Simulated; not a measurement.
## Core-electron binding energies in TlF

Cell: a COD entry whose atoms were relaxed with PBE, the cell held, repeated to a supercell; a hole's nearest image is 7.5 Å away.

Space group Pbcm (No. 57); a = 6.0956, b = 5.4886, c = 5.1830 Å.

| site | Wyckoff | site symmetry | x | y | z |
| --- | --- | --- | --- | --- | --- |
| Tl1 | 4d | ..m | 0.2579 | 0.5112 | 0.2500 |
| F9 | 4d | ..m | 0.8525 | 0.5599 | 0.2500 |

One atom of each set is listed; the run and its k-mesh use a cell of 16 atoms with edges of 7.55, 8.00, 8.20 Å.

All values are calculated (DFT, PBE, plane waves and PAW, scalar-relativistic, 420 eV cutoff, Γ-centred 3×3×3 k-points, fixed occupations), not measured.

Each value is a total-energy difference between the cell with one core hole and the ground state (ΔSCF), counted from the top of the valence band. The cell with the hole is spin-polarised, as the shell with the hole is left with one unpaired spin. The periodic images are corrected with the calculated ε∞ = 4.28, 4.36, 4.46.

(1) Give the Tl 4f, F 1s lines of each distinct site.

The program doubts some values: the cell is too small to check the potential alignment. Absolute PBE values can be off by an eV or more, and the 3d and 4f lines of heavy atoms by several eV. Multiplets, satellites and widths aren't calculated.

Hardware: 1 thread of Arm Neoverse V1 (aarch64; 8 cores open to the job, memory cap 3.0 GiB, no GPU), a shared host with a load of 0.4 a core. Wall time 4.9 min, CPU time 4.9 min, peak memory 0.97 GiB.

Answers

(1) 

| line | atom | first shell | E_B (eV) | j = l + ½ / j = l − ½ (eV) |
| --- | --- | --- | --- | --- |
| Tl 4f | 1 | 5 F at 2.49–3.09 Å | 117.3 | 115.4 / 119.8 |
| F 1s | 9 | 5 Tl at 2.49–3.09 Å | 680.2 | – |

For p, d and f shells E_B is the weighted mean of the two lines, whose splitting comes from the free atom's Dirac orbitals.
